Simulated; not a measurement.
AlB3Sb4 as one 8-atom ordering (P-43m) on the zincblende lattice, relaxed with r2SCAN. Space group P-43m (No. 215), cubic; conventional cell a = 5.508 Å, 20.89 Å³ an atom. B is surrounded by 4 Sb at 2.34 Å; Sb is surrounded by 3 B at 2.34 Å and 1 Al at 2.53 Å; Al is surrounded by 4 Sb at 2.53 Å.

```xyz
8
Lattice="5.5084 0.0000 0.0000 0.0000 5.5084 0.0000 0.0000 0.0000 5.5084" Properties=species:S:1:pos:R:3 pbc="T T T"
B     2.7542    0.0000    0.0000
Sb    4.2149    1.2935    1.2935
B     0.0000    2.7542    0.0000
Sb    1.2935    4.2149    1.2935
B     0.0000    0.0000    2.7542
Sb    1.2935    1.2935    4.2149
Al    2.7542    2.7542    2.7542
Sb    4.2149    4.2149    4.2149
```

The questions ask for values computed with a PAW code on this geometry. No magnetic order. The prototype was imposed, so other structures may be more stable.

Question: What gap does PBE give, and where are the band edges?

Answer: With PBE the gap closes, the bands meeting at Γ.

Question: What does r2SCAN give for the gap (6×6×6 mesh)?

Answer: r2SCAN gives a direct gap of 0.06 eV at Γ. (With 0.02 eV of smearing so small a gap leaves both edges partly filled, and it could close between the points sampled.)

Question: Estimate the gap with HSE06 on 4×4×4.

Answer: The HSE06 gap is direct at Γ: 0.44 eV.

Question: What do these levels agree on?

Answer: The levels disagree on the kind of gap: direct with r2SCAN, HSE06; zero gap with PBE.

The meshes of the hybrids are coarse, so their gaps aren't converged to the digits shown.

Gaps under 0.1 eV (r2SCAN) can't be told from a closed one: the bands may be in normal order or already inverted, which a gap's size doesn't show.

Run times: 6 timed runs behind this (inputs of 8 atoms) needed 9.8 to 98 s of wall time each (median 16 s), on 4 threads of Arm Neoverse V1. Among them: PBE relaxation, 9.8 s; r2SCAN single point, 10 s; PBE band structure, 11 s; r2SCAN relaxation, 22 s; HSE06 single point, 98 s. Launch command: `dft run input.yaml --threads 4 --pin off --max-ram 6451MiB --backend cpu --events-out ev --progress --plain --runs-dir out`. Each time covers all that its run computed. The hosts were shared with other jobs. The program was a development build.
